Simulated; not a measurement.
**LiMgTl, a cell with a point defect**

```
CELL_PARAMETERS angstrom
0.02740 3.31326 3.37510
3.33374 0.02510 3.37740
3.38291 3.36473 -0.02407
ATOMIC_POSITIONS crystal
Li 0.71118 0.72955 0.78032
Tl 0.48718 0.47916 0.50650
Mg 0.02353 0.94134 0.03551
```

Level: PBE, no spin polarisation; 420 eV; 5×5×5 (shifted by 0.5, 0, 0.5 steps) mesh; fermi-dirac occupations (width 0.1 eV); the program, fixed geometry.

Metal or insulator?

It is a metal, with about 1.7 states/eV a cell as the mean within 0.25 eV of the Fermi level, mostly Tl p (77 %).

What does the stress say?

The pressure is -0.8 GPa (compression positive), so with the atoms held at these fractions the cell would first shrink. The principal stresses -2.3, -0.9, 0.8 GPa differ, so its shape would change too.

Where is the largest force?

The largest is on Mg3: 0.53 eV/Å, components (0.22, -0.43, -0.23). It makes 160° with the line to a nearest neighbour, Li1 at 2.65 Å, pointing away from it.

Describe some of the short contacts.

Li–Mg at 2.65 Å: least valence density 0.09 e/Å³ and ELF 0.15 there. Li–Tl at 2.85 Å: least valence density 0.09 e/Å³ and ELF 0.07 there. Tl–Mg at 3.11 Å: least valence density 0.12 e/Å³ and ELF 0.28 there. Both are smooth PAW fields, read partly inside the augmentation spheres.

What is the formation energy?

0.05 eV an atom against the elements' usual phases (free molecules for gases, crystals otherwise, with no correction for O₂ or N₂), so at this geometry it isn't bound against them. Relaxing would lower it.

Origin: a cell with a point defect, so it need not be a known compound. Caveats: the k mesh is coarse if the cell is a metal.

Cost: the run behind this (3 atoms in its input) took 29 s of wall time on 2 threads (processor not recorded). The program was a development build.
